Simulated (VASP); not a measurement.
# In2SbAs (R3m) in VASP: notebook, part 2 of 2

VASP 6.6.1.

## 3. Band structure, HSE06

Input file POSCAR:

```
In2SbAs                                 
1.0
   -0.0000000000     -3.1536324818     -3.1536324818
   -3.1536324818     -0.0000000000     -3.1536324818
    3.1605455845      3.1605455845     -6.3141780761
  In              Sb              As            
     2     1     1
Direct
     0.6296811525893564    0.6296811525893564    0.1109565422316768
     0.1200774704507239    0.1200774704507239    0.6397675886480750
     0.5006737745017921    0.5006737745017921    0.4979786764946503
     0.9995676024581276    0.9995676024581276    0.0012971926255979
```

Input file INCAR.step1:

```
SYSTEM = In2SbAs
PREC = Accurate
ENCUT = 520
EDIFF = 1E-5
ISMEAR = 0
SIGMA = 0.02
LREAL = .False.
LASPH = .True.
NELM = 60
ALGO = Normal
ISIF = 2
LWAVE = .True.
LCHARG = .False.
GGA = PE
KPAR = 4
```

Input file INCAR.step2:

```
SYSTEM = In2SbAs
PREC = Accurate
ENCUT = 520
EDIFF = 1E-6
ISMEAR = 0
SIGMA = 0.02
LREAL = .False.
LASPH = .True.
NELM = 60
ALGO = Normal
ISIF = 2
LWAVE = .False.
LCHARG = .False.
GGA = PE
LHFCALC = .True.
HFSCREEN = 0.2
PRECFOCK = Fast
ISTART = 1
KPAR = 4
```

Input file KPOINTS:

```
Automatic mesh
0
Gamma
  5 5 5
  0 0 0
```

Input file KPOINTS_OPT:

```
path GLB1,BZGX,QFP1Z,LP
12
line-mode
reciprocal
 0.0000000000  0.0000000000  0.0000000000  G
 0.0000000000 -0.5000000000  0.0000000000  L

 0.0000000000 -0.5000000000  0.0000000000  L
 0.3749999999 -0.3125000000  0.1875000000  B1

 0.3125000000 -0.3125000000  0.5000000000  B
 0.0000000000  0.0000000000  0.5000000000  Z

 0.0000000000  0.0000000000  0.5000000000  Z
 0.0000000000  0.0000000000  0.0000000000  G

 0.0000000000  0.0000000000  0.0000000000  G
 0.3437500000 -0.3437500000  0.0000000000  X

 0.3437500000 -0.3125000000  0.3437500000  Q
 0.5000000000  0.0000000000  0.5000000000  F

 0.5000000000  0.0000000000  0.5000000000  F
 0.4687500001  0.0000000000  0.6562500000  P1

 0.4687500001  0.0000000000  0.6562500000  P1
 0.0000000000  0.0000000000  0.5000000000  Z

 0.0000000000 -0.5000000000  0.0000000000  L
 0.0000000000 -0.4687500001  0.3437500000  P
```

Potentials or basis: VASP PAW PBE potentials, release 64 (In_d, Sb, As).

Launch:

```sh
$ cat potpaw_PBE.64/In_d/POTCAR potpaw_PBE.64/Sb/POTCAR potpaw_PBE.64/As/POTCAR > POTCAR
$ cp INCAR.step1 INCAR
$ mpirun -np 4 vasp_std > vasp.out
$ cp INCAR.step2 INCAR
$ mpirun -np 4 vasp_std > vasp.out
```

OUTCAR:

```text
SYSTEM = In2SbAs
   PREC = Accurate
   ENCUT = 520
   EDIFF = 1E-6
   ISMEAR = 0
   LREAL = .False.
   LASPH = .True.
   NELM = 60
   ISIF = 2
   GGA = PE
   LHFCALC = .True.
   HFSCREEN = 0.2
   PRECFOCK = Fast
   ISTART = 1

 ion  position               nearest neighbor table
   1  0.630  0.630  0.111-   4 2.70   4 2.70   4 2.70   3 2.82
   2  0.120  0.120  0.640-   4 2.64   3 2.77   3 2.77   3 2.77
   3  0.501  0.501  0.498-   2 2.77   2 2.77   2 2.77   1 2.82
   4  1.000  1.000  0.001-   2 2.64   1 2.70   1 2.70   1 2.70

  LATTYP: Found a trigonal (rhomboedric) cell.
 ALAT       =     7.7360804997
 COS(alpha) =     0.8338194471

  Lattice vectors:

 A1 = (   3.1605455845,   6.3141780663,  -3.1605455943)
 A2 = (   6.3141780663,   3.1605455845,  -3.1605455943)
 A3 = (   3.1605455845,   3.1605455845,  -6.3141780761)

Analysis of symmetry for initial positions (statically):
=====================================================================
 Subroutine PRICEL returns:
 Original cell was already a primitive cell.

 Routine SETGRP: Setting up the symmetry group for a
 trigonal (rhombohedral) supercell.

 Subroutine GETGRP returns: Found  6 space group operations
 (whereof  6 operations were pure point group operations)
 out of a pool of 12 trial point group operations.

The static configuration has the point symmetry C_3v.

Analysis of symmetry for dynamics (positions and initial velocities):
=====================================================================
 Subroutine PRICEL returns:
 Original cell was already a primitive cell.

 Routine SETGRP: Setting up the symmetry group for a
 trigonal (rhombohedral) supercell.

 Subroutine GETGRP returns: Found  6 space group operations
 (whereof  6 operations were pure point group operations)
 out of a pool of 12 trial point group operations.

The dynamic configuration has the point symmetry C_3v.

 Subroutine INISYM returns: Found  6 space group operations
 (whereof  6 operations are pure point group operations),
 and found     1 'primitive' translations

----------------------------------------------------------------------------------------

                                     Primitive cell

  volume of cell :     125.6628

  direct lattice vectors                    reciprocal lattice vectors
     0.000000000 -3.153632482 -3.153632482     0.079317036 -0.237777618 -0.079317036
    -3.153632482  0.000000000 -3.153632482    -0.237777618  0.079317036 -0.079317036
     3.160545584  3.160545584 -6.314178076     0.079143545  0.079143545 -0.079143545

  length of vectors
     4.459909827  4.459909827  7.736080504     0.262907930  0.262907930  0.137080641

  position of ions in fractional coordinates (direct lattice)
     0.629681153  0.629681153  0.110956542
     0.120077470  0.120077470  0.639767589
     0.500673775  0.500673775  0.497978676
     0.999567602  0.999567602  0.001297193

  ion indices of the primitive-cell ions
   primitive index   ion index
                 1           1
                 2           2
                 3           3
                 4           4

[... 46 lines left out ...]
 -0.200000  0.000000  0.400000      6.000000
   k-points           NKPTS =     19   k-points in BZ     NKDIM =    125   number of bands    NBANDS=     22
   number of dos      NEDOS =    301   number of ions     NIONS =      4
   total plane-waves  NPLWV =  77760
   dimension x,y,z NGX =    36 NGY =   36 NGZ =   60
   dimension x,y,z NGXF=    72 NGYF=   72 NGZF=  120
   ions per type =               2   1   1
   NGX,Y,Z   is equivalent  to a cutoff of  13.42, 13.42, 12.89 a.u.
   NGXF,Y,Z  is equivalent  to a cutoff of  26.84, 26.84, 25.79 a.u.
 SYSTEM =  In2SbAs
   PREC   = accura    normal or accurate (medium, high low for compatibility)
   ISTART =      1    job   : 0-new  1-cont  2-samecut
   ICHARG =      0    charge: 1-file 2-atom 10-const
   ISPIN  =      1    spin polarized calculation?
   LNONCOLLINEAR =      F non collinear calculations
   LSORBIT =      F    spin-orbit coupling
   LASPH  =      T    aspherical Exc in radial PAW
   ENCUT  =  520.0 eV  38.22 Ry    6.18 a.u.   8.29  8.29 14.38*2*pi/ulx,y,z
   NELM   =     60;   NELMIN=  2; NELMDL=  0     # of ELM steps
   EDIFF  = 0.1E-05   stopping-criterion for ELM
   LREAL  =      F    real-space projection
   EDIFFG = 0.1E-04   stopping-criterion for IOM
   NSW    =      0    number of steps for IOM
   IBRION =     -1    ionic relax: 0-MD 1-quasi-New 2-CG
   NFREE  =      0    steps in history (QN), initial steepest desc. (CG)
   ISIF   =      2    stress and relaxation
   ISYM   =      3    0-nonsym 1-usesym 2-fastsym
   POTIM  = 0.5000    time-step for ionic-motion
   TEBEG  =    0.0;   TEEND  =   0.0 temperature during run
   PSTRESS=    0.0 pullay stress
   NELECT =      36.0000    total number of electrons
   NUPDOWN=      -1.0000    fix difference up-down
   EMIN   =  10.00;   EMAX   =-10.00  energy-range for DOS
   EFERMI =   0.00;   METHOD = LEGACY
   ISMEAR =     0;   SIGMA  =   0.02  broadening in eV -4-tet -1-fermi 0-gaus
   EFERMI_NEDOS =   21; number of points for ismear=-14 and -15
   IALGO  =     38    algorithm
   IMIX   =      1    mixing-type and parameters
     AMIX     =   0.40;   BMIX     =  1.00
     AMIX_MAG =   1.60;   BMIX_MAG =  1.00
  volume/ion in A,a.u.               =      31.42       212.00
  Fermi-wavevector in a.u.,A,eV,Ry     =   1.079212  2.039415 15.846687  1.164699
  Thomas-Fermi vector in A             =   2.215171
   LORBIT       =      0    0 simple, 1 ext, 2 COOP (PROOUT), +10 PAW based schemes
   GGA     = PE    functional components
   LHFCALC =     T    Hartree Fock is set to
   PRECFOCK=fast      Normal, Fast or Accurate (Low or Medium for compatibility)
   ENCUT4O =  -1.0   cutoff for four orbital integrals eV
   NKREDX  =     1    reduce k-point grid by
   NKREDY  =     1    reduce k-point grid by
   NKREDZ  =     1    reduce k-point grid by
   AEXX    =    0.2500 exact exchange contribution
   HFSCREEN=    0.2000 screening length (either q_TF or 0.3 A-1)
   HFSCREENC=   0.2000 screening length for correlation (either q_TF or 0.3 A-1)
   ENCUTFOCK=  -1.0 apply spherical cutoff to Coloumb kernel
   IVDW    =     0    specifies the selected vdW correction
   LEPSILON=     F    determine dielectric tensor
   LRPA    =     F    only Hartree local field effects (RPA)
 non-spin polarized calculation
 Gauss-broadening in eV      SIGMA  =   0.02
  energy-cutoff  :      520.00
  volume of cell :      125.66
 maximum number of plane-waves:      3396
 NGX is ok and might be reduce to    36
  NGX = 20; NGY = 20; NGZ = 36

 number of electron      35.9999998 magnetization

 Free energy of the ion-electron system (eV)
  ---------------------------------------------------
  ext. energy  EPLUGINS =         0.00000000
  ---------------------------------------------------
  free energy    TOTEN  =       -17.60824418 eV

  energy without entropy =      -17.60806364  energy(sigma->0) =      -17.60815391

 E-fermi :   4.4215     XC(G=0):  -7.3352

 val. band max:        4.4215001511   @ k =   0.0000   0.0000   0.0000
 cond. band min:       4.4215036945   @ k =   0.0000   0.0000   0.0000
 fundamental gap:      0.0000035434
 Fermi energy:         4.4215019227

 k-point     1 :       0.0000    0.0000    0.0000
  band No.  band energies     occupation
      1     -12.1735      2.00000
      2     -12.1112      2.00000
      3     -12.1112      2.00000
      4     -12.0327      2.00000
      5     -12.0327      2.00000
      6     -11.9308      2.00000
[... 464 lines left out ...]
     21       7.8108      0.00000
     22       9.2454      0.00000

------------------------ aborting loop because EDIFF is reached ----------------------------------------

  FORCE on cell =-STRESS in cart. coord.  units (eV):
  Direction    XX          YY          ZZ          XY          YZ          ZX
  --------------------------------------------------------------------------------------
  -------------------------------------------------------------------------------------
  Total        0.1684260      0.1684260      0.1684260     -0.0565913      0.0565913      0.0565913
  in kB        2.1474010      2.1474010      2.1474010     -0.7215283      0.7215283      0.7215283
  external PRESSURE =       2.1474010 kB  Pullay stress =       0.0000000 kB

 VOLUME and BASIS-vectors are now :
 -----------------------------------------------------------------------------
  energy-cutoff  :      520.00
  volume of cell :      125.66
      direct lattice vectors                 reciprocal lattice vectors
     0.000000000 -3.153632482 -3.153632482     0.079317036 -0.237777618 -0.079317036
    -3.153632482  0.000000000 -3.153632482    -0.237777618  0.079317036 -0.079317036
     3.160545584  3.160545584 -6.314178076     0.079143545  0.079143545 -0.079143545

 POSITION                                       TOTAL-FORCE (eV/Angst)
 -----------------------------------------------------------------------------------
     -1.63510     -1.63510     -4.67217         0.018655      0.018655     -0.018655
      1.64333      1.64333     -4.79697        -0.017608     -0.017608      0.017608
     -0.00506     -0.00506     -6.30221         0.008560      0.008560     -0.008560
     -3.14817     -3.14817     -6.31273        -0.009607     -0.009607      0.009607
 -----------------------------------------------------------------------------------
    total drift:                               -0.000031     -0.000046      0.000043

  FREE ENERGIE OF THE ION-ELECTRON SYSTEM (eV)
  ---------------------------------------------------
  free  energy   TOTEN  =       -17.6082441784 eV

  energy  without entropy=      -17.6080636377  energy(sigma->0) =      -17.60815391
```

Run time: 81 min. Hardware: 4 MPI ranks of Intel Xeon 6975P-C (Granite Rapids), shared host; peak memory 0.61 GiB.

Results:

```
Free energy             : -17.6082 eV
Pressure                : 0.2 GPa
Largest force           : 0.032 eV/Å
Band gap along the path : none (metal or under the smearing width)
```

Forces in eV/Å, atoms in the order of the input:
```
In   0.019  0.019 -0.019
In  -0.018 -0.018  0.018
Sb   0.009  0.009 -0.009
As  -0.010 -0.010  0.010
```

Stress tensor (GPa, compression positive):
```
 0.21 -0.07  0.07
-0.07  0.21  0.07
 0.07  0.07  0.21
```

Levels at the corners of the path, in eV from the Fermi level:
```
point  band 14  band 15  band 16  band 17  band 18  band 19  band 20  band 21  band 22
    Γ    -1.39    -1.39    -0.33    -0.14     0.00     0.00     1.61     3.94     3.96
    L    -5.87    -3.09    -2.95    -2.34    -1.69     2.16     2.73     4.31     4.60
    L    -5.87    -3.09    -2.95    -2.34    -1.69     2.16     2.73     4.31     4.60
   B1    -6.13    -3.60    -3.30    -2.24    -1.95     2.61     2.74     4.62     5.41
    B    -6.13    -3.60    -3.30    -2.24    -1.95     2.61     2.74     4.62     5.41
    Z    -3.94    -1.22    -1.22    -0.34    -0.34     0.84     2.18     4.63     4.69
    Z    -3.94    -1.22    -1.22    -0.34    -0.34     0.84     2.18     4.64     4.66
    Γ    -1.39    -1.39    -0.33    -0.14     0.00     0.00     1.61     3.94     3.95
    Γ    -1.39    -1.39    -0.33    -0.14     0.00     0.00     1.61     3.94     3.94
    X    -6.14    -3.70    -3.26    -2.31    -1.96     2.42     3.40     4.23     5.11
    Q    -6.14    -3.70    -3.26    -2.31    -1.96     2.42     3.40     4.23     5.11
    F    -6.24    -2.68    -2.63    -1.23    -1.15     1.07     1.89     2.10     4.76
    F    -6.24    -2.68    -2.63    -1.23    -1.15     1.07     1.89     2.10     4.76
   P1    -6.14    -2.69    -2.60    -1.84    -1.26     1.59     2.10     2.36     4.54
   P1    -6.14    -2.69    -2.60    -1.84    -1.26     1.59     2.10     2.36     4.54
    Z    -3.94    -1.22    -1.22    -0.34    -0.34     0.84     2.18     4.65     4.68
    L    -5.87    -3.09    -2.95    -2.34    -1.69     2.16     2.73     4.31     4.60
    P    -6.14    -2.69    -2.60    -1.84    -1.26     1.59     2.10     2.36     4.54
```

Caveat: the PAW data sets were made with another functional, which shifts forces and pressure a little; spin-orbit coupling is left out, which moves the levels of the heavy elements.
